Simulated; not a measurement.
Cu Kα1 powder pattern (kinematic, no thermal factors).
2θ (°) (relative intensity): 17.13 (22), 24.32 (100), 27.94 (47), 32.96 (67), 34.66 (3), 38.91 (10), 41.38 (15), 45.09 (12), 48.18 (13), 51.51 (1), 53.08 (5), 55.05 (18), 57.75 (10), 61.05 (6), 64.96 (2), 69.45 (6), 74.49 (14), 74.85 (3), 75.78 (4), 78.39 (5), 80.01 (3), 80.06 (3), 82.28 (4), 82.58 (1), 82.63 (6), 83.53 (3), 87.69 (5), 89.93 (7)

The pattern is computed from a structure relaxed with DFT PBE, scalar-relativistic, plane waves, PAW. No spin polarisation. Its elements are Be, H.

**Question.** Give the structure.

**Answer.** BeH2.
Space group P4_1 (No. 76). a = 5.172 Å, b = 5.172 Å, c = 4.054 Å, α = 90.00°, β = 90.00°, γ = 90.00°
```tsv
atom	site	symmetry	x	y	z
Be	4a	1	0.3557	0.0020	0.7890
H	4a	1	0.5171	0.1281	0.5532
H	4a	1	0.2039	0.2150	0.8940
```

A pattern alone doesn't exclude other cells with like lines; this is the one computed.

It was reached by relaxing an invented guess, and it needn't be the stable form of this composition.

Wall-clock times with 12 atoms in the input, where recorded: PBE cell relaxation, 12 s; PBE single point, 39 s. They ran on one thread of Intel Xeon Platinum 8488C (Sapphire Rapids). Each time covers all that its run computed. The hosts were shared, so the times are rough. The program was a development build.
